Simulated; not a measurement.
Energy ranking of Ti₂SnTe₂ structures

Level of theory: DFT PBE, scalar-relativistic, plane waves, PAW. Settings: cutoff 420 eV, Γ-centred meshes spaced at most about 0.3 Å⁻¹, and about 0.25 Å⁻¹ or finer for metals (2π included), Gaussian smearing. No spin polarisation.

Formation energies are uncorrected and refer to the elements' standard structures at the same level. The references include grey tin.

Temperature and zero-point effects are left out. Only the structures computed here compete, so a lower one can exist. For metals, differences of a few meV/atom aren't resolved. No dispersion correction is applied, so the spacing and binding between layers, chains or molecules are poorly described (P-6m2, P6_3/mmc, R-3m, P-3m1), and this can change margins and order among such cells. These runs have no spin–orbit coupling, which can matter for Te. The reference form of Te is held partly by dispersion forces, which this level lacks.

Invented guesses were relaxed alike, and ends that match in structure were merged. ΔE counts from the first row. Coordination counts Te atoms around Sn and Ti (those within 1.25 times the shortest such distance or 1.15 times the sum of covalent radii, 1.27 where that leaves under three; the shortest distance is added where it exceeds 1.18 times the sum of covalent radii). The ends were matched against large subsets of the Crystallography Open Database and the Materials Project, so a missing match doesn't prove that a structure is unreported.

```
#                         reached from  type and space group  atoms  Å³/atom           coordination  ΔE (meV/atom)  gap on mesh (eV)  in databases
1                          random cell       P-6m2 (No. 187)      5     27.6  Ti 3, Sn 6 from 4.0 Å              0              0.00      no match
2  a cell proposed by chemical analogy    P6_3/mmc (No. 194)     10     26.9  Ti 3, Sn 6 from 4.0 Å              0              0.00      no match
3  a cell proposed by chemical analogy        R-3m (No. 166)      5     25.7  Ti 3, Sn 6 from 4.1 Å             17              0.00      no match
4  a cell proposed by chemical analogy       P-3m1 (No. 164)      5     26.6  Ti 3, Sn 6 from 4.1 Å             21              0.00      no match
5  a cell proposed by chemical analogy      I4/mmm (No. 139)      5     23.0             Ti 4, Sn 2            150              0.00      no match
```

The first two are tied within the noise. The first: Space group P-6m2 (No. 187), hexagonal, a = 3.884 Å, c = 10.565 Å. Ti is surrounded by 3 Te at 2.75 Å and 3 Sn at 2.84 Å; around Sn lie 6 Ti at 2.84 Å; Te has 3 Ti at 2.75 Å. Its energy over the elements is −0.47 eV/atom. A negative formation energy is needed for stability but isn't enough: competing phases decide. An observed structure of this formula, if there is one, may be missing.

```
Ti Sn Te
1.0
     3.88440    0.00000    0.00000
    -1.94220    3.36399    0.00000
     0.00000    0.00000   10.56529
Ti Sn Te
2 1 2
Direct
  0.00000 0.00000 0.16476
  0.00000 0.00000 0.83524
  0.66667 0.33333 0.00000
  0.33333 0.66667 0.31561
  0.33333 0.66667 0.68439
```

The second: Space group P6_3/mmc (No. 194), hexagonal, a = 3.860 Å, c = 20.864 Å. Ti is surrounded by 3 Te at 2.75 Å and 3 Sn at 2.84 Å; Sn has 6 Ti at 2.84 Å; around Te lie 3 Ti at 2.75 Å. Counting Te atoms around Sn and Ti, the first and the second both have Ti 3, Sn 6 from 4.0 Å. Cells relaxed within their symmetry can be saddle points.

```cif
data_structure
_symmetry_space_group_name_H-M 'P6_3/mmc'
_symmetry_Int_Tables_number 194
_cell_length_a 3.8603
_cell_length_b 3.8603
_cell_length_c 20.8639
_cell_angle_alpha 90.000
_cell_angle_beta 90.000
_cell_angle_gamma 120.000
_cell_volume 269.25
loop_
_atom_site_label
_atom_site_type_symbol
_atom_site_symmetry_multiplicity
_atom_site_Wyckoff_symbol
_atom_site_fract_x
_atom_site_fract_y
_atom_site_fract_z
_atom_site_occupancy
Ti1 Ti 4 f 0.66667 0.33333 0.83428 1
Sn1 Sn 2 b 0.00000 0.00000 0.75000 1
Te1 Te 4 f 0.33333 0.66667 0.91166 1
```
